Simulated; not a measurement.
**What a trial cell of As₂Se relaxes into**

These are results of DFT PBE, scalar-relativistic, plane waves, PAW, not measurements. Cutoff 420 eV, Γ-centred k mesh, Gaussian smearing, no spin polarisation in the final step.

A relaxed cell is given with its space group left out.

```
As Se
1.0
     4.57376    0.00000    0.00000
    -2.28688    3.96099    0.00000
     0.00000    0.00000    3.37823
As Se
2 1
Direct
  0.33333 0.66667 0.50000
  0.66667 0.33333 0.50000
  0.00000 0.00000 0.00000
```

Formation energies are uncorrected and refer to the elements' standard structures at the same level.

What space group does it have?

P6/mmm (No. 191). Conventional cell: a = 4.574 Å, c = 3.378 Å. Around As lie 3 As at 2.64 Å, 6 Se at 3.13 Å and 2 As at 3.38 Å; Se is coordinated by 12 As at 3.13 Å and 2 Se at 3.38 Å.

How far does it lie from the elements in energy?

0.43 eV/atom.

Is it a metal?

Yes, bands cross the Fermi level on the 12×12×14 mesh.

The final run used a 12×12×14 mesh on its 3-atom cell and 0.10 eV smearing. For metals, differences of a few meV/atom aren't resolved. The cell came from a trial start, so As₂Se may not exist in this structure.

Cost: 4 runs of about 1.3 core-minutes in all, on Intel Xeon 6975P-C (Granite Rapids) (shared hosts).